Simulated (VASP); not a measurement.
## SnGe in VASP 6.6.1, single-point calculation

INCAR

```
NBANDS = 21
ISMEAR = -1
IBRION = -1
GGA = CA
SIGMA = 0.02
LMAXMIX = 6
ISIF = 2
PREC = Accurate
IMIX = 1
LREAL = .FALSE.
AMIX = 0.4
LWAVE = .FALSE.
NELM = 86
EDIFF = 1E-7
NSW = 0
ENCUT = 520
LASPH = .TRUE.
LCHARG = .FALSE.
```

KPOINTS

```
KPOINTS created by Atomic Simulation Environment
0
Gamma
8 8 8
0 0 0
```

POSCAR

```
Sn Ge
 1.0000000000000000
     0.0000000000000000    3.0655891980195684    3.0655891980195684
     3.0655891980195684    0.0000000000000000    3.0655891980195684
     3.0655891980195684    3.0655891980195684    0.0000000000000000
 Sn  Ge
   1   1
Cartesian
  0.0000000000000000 -0.0000000000000000 -0.0000000000000000
  1.5327945990097842  1.5327945990097842  1.5327945990097842
```

The recommended LDA PAW datasets give the neutral cell 28 valence electrons.

Command

```
mpirun -np 1 vasp_std
```

OSZICAR

```
N       E                     dE             d eps       ncg     rms          rms(c)
DAV:   1     0.215770323881E+03    0.21577E+03   -0.14469E+04  1324   0.275E+03
DAV:   2     0.229654417080E+02   -0.19280E+03   -0.18774E+03  1218   0.575E+02
DAV:   3    -0.846738857084E+01   -0.31433E+02   -0.31247E+02  1408   0.158E+02
DAV:   4    -0.972644514598E+01   -0.12591E+01   -0.12585E+01  1388   0.351E+01
DAV:   5    -0.976276143995E+01   -0.36316E-01   -0.36316E-01  1693   0.604E+00    0.329E+00
DAV:   6    -0.963135301738E+01    0.13141E+00   -0.10694E-01  1652   0.326E+00    0.185E+00
DAV:   7    -0.959810006550E+01    0.33253E-01   -0.32971E-02  1413   0.133E+00    0.104E+00
DAV:   8    -0.958775183697E+01    0.10348E-01   -0.46889E-03  1595   0.575E-01    0.603E-01
DAV:   9    -0.958434099348E+01    0.34108E-02   -0.11473E-03  1326   0.255E-01    0.354E-01
DAV:  10    -0.958323438519E+01    0.11066E-02   -0.42764E-04  1571   0.132E-01    0.210E-01
DAV:  11    -0.958288307643E+01    0.35131E-03   -0.12593E-04  1430   0.696E-02    0.125E-01
DAV:  12    -0.958277448491E+01    0.10859E-03   -0.45487E-05  1586   0.396E-02    0.754E-02
DAV:  13    -0.958274278056E+01    0.31704E-04   -0.15570E-05  1426   0.224E-02    0.455E-02
DAV:  14    -0.958273451186E+01    0.82687E-05   -0.58649E-06  1542   0.132E-02    0.277E-02
DAV:  15    -0.958273291585E+01    0.15960E-05   -0.21614E-06  1215   0.783E-03    0.170E-02
DAV:  16    -0.958273295769E+01   -0.41845E-07   -0.87689E-07  1228   0.481E-03
   1 F= -.95827330E+01 E0= -.95826051E+01  d E =-.255767E-03
```

Standard output (part)

```
POSCAR found type information on POSCAR SnGe
 POSCAR found :  2 types and       2 ions
 LDA part: xc-table for (Slater(with rela. corr.)+CA(PZ))
 , standard interpolation
 POSCAR, INCAR and KPOINTS ok, starting setup
 WAVECAR not read
 entering main loop
```

From OUTCAR

```
k-points           NKPTS =     29   k-points in BZ     NKDIM =     29   number of bands    NBANDS=     21

   NELECT =      28.0000    total number of electrons

   dimension x,y,z NGX =    32 NGY =   32 NGZ =   32
   dimension x,y,z NGXF=    64 NGYF=   64 NGZF=   64

  energy-cutoff  :      520.00
  volume of cell :       57.62
      direct lattice vectors                 reciprocal lattice vectors
     0.000000000  3.065589198  3.065589198    -0.163100783  0.163100783  0.163100783
     3.065589198  0.000000000  3.065589198     0.163100783 -0.163100783  0.163100783
     3.065589198  3.065589198  0.000000000     0.163100783  0.163100783 -0.163100783

 k-points in reciprocal lattice and weights: KPOINTS created by Atomic Simulation Env
   0.00000000  0.00000000  0.00000000       0.002
   0.12500000  0.00000000  0.00000000       0.016
   0.25000000  0.00000000  0.00000000       0.016
   0.37500000  0.00000000  0.00000000       0.016
   0.50000000  0.00000000  0.00000000       0.008
   0.12500000  0.12500000  0.00000000       0.012
   0.25000000  0.12500000  0.00000000       0.047
   0.37500000  0.12500000  0.00000000       0.047
   ...

 E-fermi :   4.8286

 k-point     1 :       0.0000    0.0000    0.0000
  band No.  band energies     occupation
      1     -19.7312      2.00000
      2     -19.7312      2.00000
      3     -19.7312      2.00000
      4     -19.7133      2.00000
      5     -19.7133      2.00000
      6     -16.5141      2.00000
      7     -16.5141      2.00000
      8     -16.5141      2.00000
      9     -16.4712      2.00000
     10     -16.4712      2.00000
     11      -6.5354      2.00000
     12       4.0530      2.00000
     13       4.9949      0.00049
     14       4.9949      0.00049
     15       4.9949      0.00049
     16       7.3375      0.00000
     17       7.3375      0.00000
     18       7.3375      0.00000
     19      10.5310      0.00000
     20      13.6695      0.00000
     21      13.6695      0.00000

 k-point     2 :       0.1250    0.0000    0.0000
  band No.  band energies     occupation
      1     -19.7314      2.00000
      2     -19.7314      2.00000
      3     -19.7312      2.00000
      4     -19.7130      2.00000
      5     -19.7130      2.00000
      6     -16.5151      2.00000
      7     -16.5122      2.00000
      8     -16.5122      2.00000
      9     -16.4714      2.00000
     10     -16.4714      2.00000
     11      -6.3724      2.00000
     12       2.5367      2.00000
     13       4.7059      1.99568
     14       4.7059      1.99568
     15       5.4823      0.00000
     16       7.7165      0.00000
     17       7.7165      0.00000
     18       7.9586      0.00000
     19      11.3761      0.00000
     20      12.7321      0.00000
     21      12.7321      0.00000

 ...

  Total       -0.6390789     -0.6390789     -0.6390789      0.0000000      0.0000000      0.0000000
  in kB      -17.7702353    -17.7702353    -17.7702353      0.0000000      0.0000000      0.0000000
  external PRESSURE =     -17.7702353 kB  Pullay stress =       0.0000000 kB

 POSITION                                       TOTAL-FORCE (eV/Angst)
 -----------------------------------------------------------------------------------
      0.00000      0.00000      0.00000         0.000000     -0.000000     -0.000000
      1.53279      1.53279      1.53279        -0.000000      0.000000      0.000000
 -----------------------------------------------------------------------------------
    total drift:                               -0.000000     -0.000000     -0.000000

  FREE ENERGIE OF THE ION-ELECTRON SYSTEM (eV)
  ---------------------------------------------------
  free  energy   TOTEN  =        -9.5827329577 eV

  energy  without entropy=       -9.5824771905  energy(sigma->0) =       -9.58260507
```

It converged. Results: gap between bands v and c on the k mesh -0.17 eV (bands overlap: a metal); least direct gap on the k mesh 0.00 eV; pressure -1.8 GPa. Band v is the last that the valence electrons fill when counted band by band, and c is the next.

On sound settings LDA gives a gap of -0.17 eV on its mesh and a pressure of -1.9 GPa for the intended cell.

The run took about 12 s on one core of a shared host (Intel Xeon 6975P-C) and held 0.17 GiB at most.
